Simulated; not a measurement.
# RbCl: the cell at several levels of theory

Aim: relax rocksalt RbCl with PBE and r2SCAN and see how far the functionals disagree on the cell.

Code: an electronic-structure code. PAW datasets, plane waves, zero pressure. (Simulation; spin polarisation is off.)

### 1 The cell

It is cubic, Fm-3m (No. 225); conventional cell a = 6.440 Å, 33.39 Å³ an atom. Rb has 6 Cl at 3.22 Å; Cl has 6 Rb at 3.22 Å.

Structure file:

```cif
data_structure
_symmetry_space_group_name_H-M 'Fm-3m'
_symmetry_Int_Tables_number 225
_cell_length_a 6.4401
_cell_length_b 6.4401
_cell_length_c 6.4401
_cell_angle_alpha 90.000
_cell_angle_beta 90.000
_cell_angle_gamma 90.000
_cell_volume 267.10
loop_
_atom_site_label
_atom_site_type_symbol
_atom_site_symmetry_multiplicity
_atom_site_Wyckoff_symbol
_atom_site_fract_x
_atom_site_fract_y
_atom_site_fract_z
_atom_site_occupancy
Rb1 Rb 4 a 0.00000 0.00000 0.00000 1
Cl1 Cl 4 b 0.50000 0.00000 0.00000 1
```

### 2 Relaxation with PBE

Input file input.yaml:

```yaml
crystal:
  lattice:
    - [0.0, 3.220058, 3.220058]
    - [3.220058, 0.0, 3.220058]
    - [3.220058, 3.220058, 0.0]
  atoms:
    - { symbol: Rb, position: [0.0, 0.0, 0.0] }
    - { symbol: Cl, position: [0.5, 0.5, 0.5] }
kpoints:
  mp_grid: { grid: [6, 6, 6] }
hamiltonian:
  xc: pbe
scf:
  occupations: { method: fermi_dirac, width: 0.02 }
relax:
  f_tol: 0.005
  cell: {}
output:
  write_density: true
  write_potential: true
  elf: true
  volumetric_format: npy
```

The run is started by

```
dft run input.yaml --threads 2 --pin off --max-ram 2211MiB --backend cpu --events-out ev --progress --plain --runs-dir out
```

Further steps of the session: Relaxation with r2SCAN.

What does the calculation give? Wanted: for each run, a; volume; space group; SCF geometries.

**Answer**, as computed:

```
 level  a (Å)  volume (Å³/atom)  space group  SCF geometries
   PBE  6.696            37.533        Fm-3m               5
r2SCAN  6.612            36.127        Fm-3m               4
```

**Reading.** From the start to the first minimum the volume moved by +12.4 %. The volume runs from r2SCAN (least) to PBE (most), a spread of 3.9 %, or 1.3 % in length if all axes shared it alike. A measured a is 6.581 Å (300.15 K; a printed reference work, data compilation); the misses are PBE +1.8 %, r2SCAN +0.5 %. The calculation is for a static lattice, without the thermal expansion and zero-point motion that a measured cell holds.

**Sources of the measured values.**

From a printed reference work, data compilation, for a bulk crystal of RbCl at 300.15 K: lattice constant a 6.581 Å.

Wall time of the runs with 2 atoms in the input: PBE relaxation, 2.9 s; r2SCAN relaxation, 5.7 s. They ran on 2 threads (processor not recorded). This isn't a like-for-like benchmark. The program was a development build.
